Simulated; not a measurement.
Theory: DFT PBE, scalar-relativistic, plane waves, PAW. Settings: cutoff 420 eV, Γ-centred meshes spaced at most about 0.3 Å⁻¹, and about 0.25 Å⁻¹ or finer for metals (2π included), Gaussian smearing. No spin polarisation.

Each guess is relaxed in cell and atoms at zero pressure, on a coarse mesh first where it starts far from rest and then on a converged one. The steps can't lower the symmetry of the start, but it can rise. Energies are static (0 K, no zero-point motion).

Two unrelaxed guesses for AlAs₃:

A.

```
Al As
1.0
     4.52587    0.00000    0.00000
     0.00000    4.52587    0.00000
     0.00000    0.00000    4.52587
Al As
1 3
Direct
  0.50000 0.50000 0.50000
  0.00000 0.50000 0.50000
  0.50000 0.00000 0.50000
  0.50000 0.50000 0.00000
```

B.

```
Al As
1.0
     4.20485    0.00000    0.00000
     0.00000    4.20485    0.00000
     0.00000    0.00000    4.20485
Al As
1 3
Direct
  0.00000 0.00000 0.00000
  0.50000 0.00000 0.50000
  0.00000 0.50000 0.50000
  0.50000 0.50000 0.00000
```

Problem. Where do they end, and which end is lower?

Solution. B ends lower, by 0.39 eV/atom. A: Pm-3m at 23.2 Å³/atom → Pm-3m (ReO3 type) at 29.1 Å³/atom; B: Pm-3m at 18.6 Å³/atom → Pm-3m (Cu3Au (L1_2) type) at 19.0 Å³/atom. Counting As atoms around Al (those within 1.25 times the shortest such distance or 1.15 times the sum of covalent radii, 1.27 where that leaves under three; the shortest distance is added where it exceeds 1.18 times the sum of covalent radii), the end of A has Al 6 and the end of B has Al 12 from 3.0 Å. End of A. Conventional cell: a = 4.884 Å. Al is surrounded by 6 As at 2.44 Å; As has 2 Al at 2.44 Å. End of B. Conventional cell: a = 4.234 Å. Around Al lie 12 As at 2.99 Å; around As lie 4 Al at 2.99 Å and 8 As at 2.99 Å.

Ends held by symmetry can be saddle points. Neither end is the lowest form computed: that has space group Aem2 (No. 39) and lies 0.41 eV/atom below the better end. Even the lowest of the cells shown lies +0.33 eV/atom against the elements. Some structure types and database cells were kept out of the candidates from the start, so a known form may be missing.
